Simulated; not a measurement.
MgBr2 built on the fluorite prototype at its r2SCAN geometry, run in a plane-wave code at 4 levels of theory. (Calculated; spin-unpolarised; the phase may be known or hypothetical.)

The LDA input:
```yaml
crystal:
  lattice:
    - [0.0, 3.4013024018, 3.4013024018]
    - [3.4013024018, 0.0, 3.4013024018]
    - [3.4013024018, 3.4013024018, 0.0]
  atoms:
    - { symbol: Mg, position: [0.0, 0.0, 0.0] }
    - { symbol: Br, position: [0.25, 0.25, 0.25] }
    - { symbol: Br, position: [0.75, 0.75, 0.75] }
kpoints:
  mp_grid: { grid: [6, 6, 6] }
  band_path:
    path:
      - [0.0, 0.0, 0.0]
      - [0.5, 0.0, 0.5]
      - [0.625, 0.25, 0.625]
      - [0.375, 0.375, 0.75]
      - [0.5, 0.5, 0.5]
      - [0.5, 0.25, 0.75]
      - [0.0, 0.5, 0.5]
    npoints: 1
hamiltonian:
  xc: lda
scf:
  occupations: { method: fixed }
  n_extra_bands: 4
output:
  forces: true
  stress: true
  eigenvalues: true
```

Main results, then, where recorded, the levels near the gap in eV from the Fermi energy (columns number the bands from 0), one row a point of the path (Γ, X, U, K, L, W, X):
```
Crystal: 3 atoms, lattice volume = 78.698 Å³
Symmetry: 48 space group operations
Space group: Fm-3m (ITA 225)
```
```
Basis set: ecut = 420 eV, 1471 PW (Γ)
k-points: 16 of 216
SCF converged after 6 iterations
Free energy (F): -7292.768041 eV
Fermi energy:    3.878491 eV
--- Stress (GPa, compression-positive) ---
       -2.564560       0.000000       0.000000
        0.000000      -2.564560       0.000000
        0.000000       0.000000      -2.564560
  P = ⅓ Tr σ = -2.5646 GPa (-25.646 kbar)
```
```tsv
band_9	band_10	band_11	band_12	band_13	band_14
-1.019	-1.019	-1.019	1.510	4.505	4.505
-0.472	-0.472	0.000	2.342	5.155	7.746
-1.205	-0.978	-0.147	3.158	6.387	6.436
-1.205	-0.978	-0.147	3.158	6.387	6.436
-2.459	-2.259	-2.259	4.105	6.764	6.849
-2.446	-0.309	-0.184	3.430	5.543	6.816
-0.472	-0.472	0.000	2.342	5.155	7.746
```

With LDA the valence top lies at X and the conduction bottom at Γ, 1.51 eV higher; the smallest vertical gap, at X, is 2.34 eV.

**Question.** Another run on the same cell gave
```
Basis set: ecut = 500 eV, 1989 PW (Γ)
k-points: 16 of 216
SCF converged after 6 iterations
Free energy (F): -7516.050562 eV
Fermi energy:    3.828608 eV
--- Stress (GPa, compression-positive) ---
       -0.002104       0.000000       0.000000
        0.000000      -0.002104       0.000000
        0.000000       0.000000      -0.002104
  P = ⅓ Tr σ = -0.0021 GPa (-0.021 kbar)
```
```tsv
band_9	band_10	band_11	band_12	band_13	band_14
-1.037	-1.037	-1.037	2.594	5.248	5.248
-0.486	-0.486	0.000	3.131	6.200	8.671
-1.181	-0.993	-0.150	3.989	7.227	7.417
-1.181	-0.993	-0.150	3.989	7.227	7.417
-2.473	-2.279	-2.279	5.015	7.535	7.733
-2.445	-0.320	-0.188	4.307	6.234	7.846
-0.486	-0.486	0.000	3.131	6.200	8.671
```
Which level of theory and mesh gave it?

**Answer.** It is r2SCAN, on 6×6×6; the blocks that differ from the first input, but for the band path:
```yaml
hamiltonian:
  xc: r2scan
```
r2SCAN gives an indirect gap of 2.59 eV, from X to Γ; the least direct gap is 3.13 eV at X. The mean stress is close to zero (0.00 GPa).

**Question.** Another run on the same cell gave
```
Basis set: ecut = 420 eV, 1471 PW (Γ)
k-points: 8 of 64
hybrid outer 1: dexx = +5.653e-3 eV, tail = 4.12e-5 eV
hybrid outer 2: dexx = +2.782e-7 eV, tail = 2.50e-8 eV, Δε = 3.94e-3 eV
hybrid SCF converged: 2 outer / 9 inner (+2 warm-up)
Free energy (F): -7497.757341 eV
Fermi energy:    3.426864 eV
--- Stress (GPa, compression-positive) ---
       -0.238489       0.000000       0.000000
        0.000000      -0.238489       0.000000
        0.000000       0.000000      -0.238489
  P = ⅓ Tr σ = -0.2385 GPa (-2.385 kbar)
```
```tsv
band_9	band_10	band_11	band_12	band_13	band_14
-1.091	-1.091	-1.091	2.839	5.735	5.735
-0.509	-0.509	0.000	3.553	6.551	9.291
-1.251	-1.046	-0.157	4.406	7.814	7.820
-1.251	-1.046	-0.157	4.406	7.814	7.820
-2.623	-2.404	-2.404	5.412	8.175	8.233
-2.591	-0.336	-0.195	4.706	6.841	8.248
-0.509	-0.509	0.000	3.553	6.551	9.291
```
Which level of theory and mesh gave it?

**Answer.** It is HSE06, judged by the exchange loop and the size of the gap (a near hybrid could fit too), on 4×4×4; the blocks that differ from the first input, but for the band path:
```yaml
kpoints:
  mp_grid: { grid: [4, 4, 4] }
hamiltonian:
  xc: hse06
```
HSE06 gives an indirect gap of 2.84 eV, from X to Γ; the least direct gap is 3.55 eV at X. The mean stress, -0.2 GPa, is small, and the program warns that its thresholds are loose for a hybrid's stress.

PBE0. Against the first input these blocks differ (the band path and keys that only write files left aside):
```yaml
kpoints:
  mp_grid: { grid: [4, 4, 4] }
hamiltonian:
  xc: pbe0
```

```
Basis set: ecut = 420 eV, 1471 PW (Γ)
k-points: 8 of 64
hybrid outer 1: dexx = +8.520e-3 eV, tail = 7.50e-5 eV
hybrid outer 2: dexx = +6.161e-7 eV, tail = 4.02e-8 eV, Δε = 6.68e-3 eV
hybrid SCF converged: 2 outer / 9 inner (+2 warm-up)
Free energy (F): -7497.743908 eV
Fermi energy:    3.055075 eV
--- Stress (GPa, compression-positive) ---
       -0.233195       0.000000       0.000000
        0.000000      -0.233195       0.000000
        0.000000       0.000000      -0.233195
  P = ⅓ Tr σ = -0.2332 GPa (-2.332 kbar)
```
```tsv
band_9	band_10	band_11	band_12	band_13	band_14
-1.092	-1.092	-1.092	3.527	6.462	6.462
-0.509	-0.509	0.000	4.277	7.265	10.034
-1.263	-1.054	-0.159	5.143	8.545	8.557
-1.263	-1.054	-0.159	5.143	8.545	8.557
-2.651	-2.431	-2.431	6.163	8.904	8.980
-2.618	-0.336	-0.196	5.449	7.569	8.982
-0.509	-0.509	0.000	4.277	7.265	10.034
```

With PBE0 the valence top lies at X and the conduction bottom at Γ, 3.53 eV higher; the smallest vertical gap, at X, is 4.28 eV. The mean stress, -0.2 GPa, is small, and the program warns that its thresholds are loose for a hybrid's stress.

Small level splittings and stresses of the hybrids carry the error of their coarser meshes.

Totals of different functionals can't be compared.

Spin-orbit coupling is left out.

The meshes of the hybrids are coarse, so their gaps aren't converged to the digits shown.

Wall-clock times with 3 atoms in the input: LDA single point, 0.85 s; PBE band structure, 1.4 s; r2SCAN single point, 2 s; PBE relaxation, 3.8 s; r2SCAN relaxation, 5.3 s; PBE0 single point, 19 s; HSE06 single point, 19 s. They ran on 2 threads of Arm Neoverse V2. Launch command: `dft run input.yaml --threads 2 --pin off --max-ram 2211MiB --backend cpu --events-out ev --progress --plain --runs-dir out`. Each time covers all that its run computed. The hosts were shared with other jobs. The program was a development build.
